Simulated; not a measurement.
All numbers below come from an electronic-structure code, DFT PBE, scalar-relativistic, plane waves, PAW, and for the lanthanide a 4f-in-core norm-conserving potential. All cells share a 690 eV cutoff and Γ-centred k meshes spaced at most about 0.3 Å⁻¹ (about 0.25 or finer for metals, 2π included). No spin polarisation.

Temperature and zero-point effects are left out.

Two forms of Sm₄TaI were relaxed alike.

A.

Space group F-43m (No. 216). a = 8.954 Å, b = 8.954 Å, c = 8.954 Å, α = 90.00°, β = 90.00°, γ = 90.00°
| atom | site | symmetry | x | y | z |
| --- | --- | --- | --- | --- | --- |
| Sm | 16e | .3m | 0.1282 | 0.3718 | 0.6282 |
| Ta | 4b | -43m | 0.5000 | 0.0000 | 0.0000 |
| I | 4c | -43m | 0.2500 | 0.2500 | 0.2500 |

B.

Space group P4/mmm (No. 123). a = 5.265 Å, b = 5.265 Å, c = 7.301 Å, α = 90.00°, β = 90.00°, γ = 90.00°
```json
{"atom": "Sm", "site": "4i", "symmetry": "2mm.", "x": "0.0000", "y": "0.5000", "z": "0.2315"}
{"atom": "Ta", "site": "1c", "symmetry": "4/mmm", "x": "0.5000", "y": "0.5000", "z": "0.0000"}
{"atom": "I", "site": "1d", "symmetry": "4/mmm", "x": "0.5000", "y": "0.5000", "z": "0.5000"}
```

**Question.** Which is lower in energy, and by how much?

**Answer.** B is lower, by 0.38 eV/atom. A has space group F-43m (No. 216), 29.9 Å³/atom and no gap on its mesh; B has space group P4/mmm (No. 123), 33.7 Å³/atom and no gap. Counting Sm or Ta atoms around I (for each partner element, those within 1.25 times its shortest distance or 1.15 times the sum of covalent radii, where it is the nearest in units of that sum or under 1.3; a plus sign parts groups by distance over the sum of covalent radii), A has I 12+4 and B has I 8+2. The lower one is the more open, so pressure narrows the difference. Even the lower one lies +0.33 eV/atom against the reference forms of the elements (uncorrected), so neither is stable at this level. In A, Sm has 6 Sm at 3.09–3.25 Å, 3 Ta at 3.70 Å and 3 I at 3.72 Å; Ta has 12 Sm at 3.70 Å and 4 I at 3.88 Å; around I lie 12 Sm at 3.72 Å and 4 Ta at 3.88 Å. In B, Sm is surrounded by 2 Ta at 3.13 Å, 2 I at 3.28 Å, 1 Sm at 3.38 Å and 5 Sm at 3.72–3.92 Å; around Ta lie 8 Sm at 3.13 Å and 2 I at 3.65 Å; around I lie 8 Sm at 3.28 Å and 2 Ta at 3.65 Å. Both come from invented guesses. The lowest form computed isn't among them: it has space group P4/mmm (No. 123), 33.4 Å³/atom and lies 127 meV/atom below the best shown.

These runs have no spin–orbit coupling, which can matter for I and Ta. Cells relaxed within their symmetry can be saddle points. Some candidate types were left out of the draw beforehand, so a known form may be missing.

The lanthanide is trivalent by construction, without f bands, f moments or other valences.
